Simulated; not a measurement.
Elements on the sites of an ideal hcp lattice, at a guessed lattice constant:

```xyz
16
Lattice="2.9563 -5.1204 0.0000 2.9563 5.1204 0.0000 0.0000 0.0000 9.4601" Properties=species:S:1:pos:R:3 pbc="T T T"
Zr    1.4781   -0.8534    5.9125
Zr    2.9563    1.7068    1.1825
Zr    4.4344   -0.8534    1.1825
Zr    2.9563    3.4136    8.2776
Nb    4.4344   -0.8534    5.9125
Nb    2.9563   -1.7068    8.2776
Nb    1.4781    0.8534    8.2776
Nb    4.4344    0.8534    8.2776
Ir    2.9563   -3.4136    5.9125
Ir    2.9563    1.7068    5.9125
Ir    2.9563   -1.7068    3.5475
Ir    1.4781    0.8534    3.5475
Pt    1.4781   -0.8534    1.1825
Pt    2.9563   -3.4136    1.1825
Pt    4.4344    0.8534    3.5475
Pt    2.9563    3.4136    3.5475
```

Cell and atoms were relaxed without symmetry on coarser meshes and computed once more. The calculation used DFT PBE, scalar-relativistic, plane waves, PAW.

Plane waves to 420 eV, a k mesh through Γ of 7×7×4 on the computed 16-atom cell and Gaussian smearing (0.10 eV); no spin polarisation.

The relaxation ran on 3×3×2 (shifted) and then 4×5×3 k points with a smearing of 0.1 eV, from sites shaken by 0.02 Å.

Q: What does the relaxation give?

A: A volume of 17.59 Å³/atom and no gap on the mesh. It lies 0.47 eV/atom below the elements' standard states (static lattices, no corrections for gases). The atoms leave their sites by 0.45 Å (root mean square) and 0.69 Å at most, and the cell stretches by up to 19.2 % at fixed volume, so the lattice hasn't survived.

```xyz
16
Lattice="3.5738 -6.0147 -0.0878 2.0606 5.1387 0.0909 0.0064 0.1573 9.1518" Properties=species:S:1:pos:R:3 pbc="T T T"
Zr    2.0344   -0.8754    5.4266
Zr    2.4704    1.2643    1.4515
Zr    4.8530   -1.3004    1.5382
Zr    1.8736    3.1739    8.0362
Nb    4.8103   -1.4392    5.3620
Nb    2.6338   -2.3481    7.9066
Nb    0.8683    0.6028    7.9165
Nb    3.6702    0.1932    7.9019
Ir    3.3699   -3.8175    5.8266
Ir    2.6306    1.7844    5.8738
Ir    3.2370   -2.4068    3.3693
Ir    0.9381    0.9946    3.6699
Pt    1.9101   -1.3396    1.0141
Pt    3.3904   -3.8412    0.9156
Pt    3.8900    0.4196    3.6239
Pt    2.6072    3.2161    3.4527
```

The final mesh leaves forces up to 0.06 eV/Å and stresses up to 0.3 GPa: the relaxation ran on a coarser mesh, so the cell's shape, its bonds and its energy belong partly to that mesh.

Spin-orbit coupling is left out, which matters for the bands of heavy elements.

Cost: 2 runs of about 32 core-minutes in all (earlier runs that led there not counted), on Arm Neoverse V2 (shared hosts).